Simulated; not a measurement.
Space group R-3m:H (No. 166). a = 3.348 Å, b = 3.348 Å, c = 20.450 Å, α = 90.00°, β = 90.00°, γ = 120.00°
```json
{"atom": "In", "site": "3b", "symmetry": "-3m", "x": "0.3333", "y": "0.6667", "z": "0.1667"}
{"atom": "Sb", "site": "3a", "symmetry": "-3m", "x": "0.0000", "y": "0.0000", "z": "0.0000"}
{"atom": "O", "site": "6c", "symmetry": "3m", "x": "0.0000", "y": "0.0000", "z": "0.1123"}
```

Equation of state of this InSbO$_{2}$ structure (not necessarily the ground state), with shape and atoms relaxed at each volume where symmetry leaves them free. It has no gap at any of these volumes. Method: DFT PBE, scalar-relativistic, plane waves, PAW.

Settings: cutoff 420 eV, Γ-centred mesh 18×18×18 on the computed 4-atom cell, Gaussian smearing of 0.10 eV; no spin polarisation.

```
V (Å³/atom)  E − E(largest V) (meV/atom)  P (GPa)
     14.559                        54.61    18.49
     15.056                         6.60    12.69
     15.552                       -24.81     7.76
     16.049                       -42.14     3.57
     16.545                       -47.52     0.01
     17.041                       -42.73    -3.03
     17.538                       -29.27    -5.62
     18.199                         0.00    -8.48
```

Task: Fit a third-order Birch–Murnaghan equation, E = E0 + (9V0B0/16)·[(x − 1)³B0' + (x − 1)²(6 − 4x)] with x = (V0/V)^(2/3), to E(V).

Result: V0 = 16.55 Å³/atom, B0 = 109 GPa, B0' = 4.4.

Spin-orbit coupling is left out, which matters for the bands of heavy elements.

The cell was found from a structure generator's guess, not taken from experiment.

One of the runs behind this, the PBE cell relaxation (4 atoms in its input), took 2.5 min on one thread of AMD EPYC 9R45 (Zen 5), with a peak memory of 2 GiB. Command: `dft run input.yaml --threads 1 --pin off --max-ram 2560MiB --backend cpu --events-out ev --progress --plain --runs-dir out`. The host was shared, and the program was a development build.
